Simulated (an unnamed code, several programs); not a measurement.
An ordered 4-atom cell of RbNaF2 on the rocksalt lattice (R-3m), relaxed with PBE in the unnamed code (plane waves, PAW): it is trigonal, R-3m (No. 166); a = 3.672 Å, c = 18.436 Å in the conventional setting, 17.94 Å³ an atom. Na is surrounded by 6 F at 2.47 Å; Rb is surrounded by 6 F at 2.78 Å; F is surrounded by 3 Na at 2.47 Å and 3 Rb at 2.78 Å. The cell was then scaled with its shape and fractional coordinates held, which makes it stiffer than a relaxed compression. These are computed values for a spin-unpolarised cell that may be hypothetical; none is a measurement.

```tsv
V (Å³/atom)	E (meV/atom)
16.862	7.47
17.938	0.00
18.476	1.55
19.014	5.88
```

Problem. Pass a cubic E = c₀ + c₁u + c₂u² + c₃u³, with u = V − 18.072 Å³, through these points.

Solution. c₀ = 0.10, c₁ = +1.465, c₂ = 5.525, c₃ = -0.5967 (meV and Å³).

Problem. Where is the minimum, and what bulk modulus follows?

Solution. dE/du = 0 at u = -0.130, so V₀ = 17.94 Å³. B = V₀ d²E/dV² = 17.94 × (2c₂ + 6c₃u) = 17.94 × 11.516 = 207 meV/Å³, and 1 meV/Å³ is 0.16022 GPa: 33 GPa. A third-order Birch-Murnaghan fit to all five points gives 17.94 Å³ and 33 GPa.

Problem. Predict the energy and the pressure at the withheld volume, 17.400 Å³.

Solution. With u = -0.672: E ≈ 1.79 meV and P = −dE/dV ≈ +1.08 GPa. The run gives 1.77 meV and, from its stress, +1.08 GPa.

Timing: 5 of the runs behind this (PBE single point; inputs of 4 atoms) needed 2.4 to 2.7 s of wall time each (median 2.5 s), on 2 threads of Arm Neoverse N1. Launch command: `dft run input.yaml --threads 2 --pin off --max-ram 2764MiB --backend cpu --events-out ev --progress --plain --runs-dir out`. The hosts were shared with other jobs. The unnamed code was a development build.
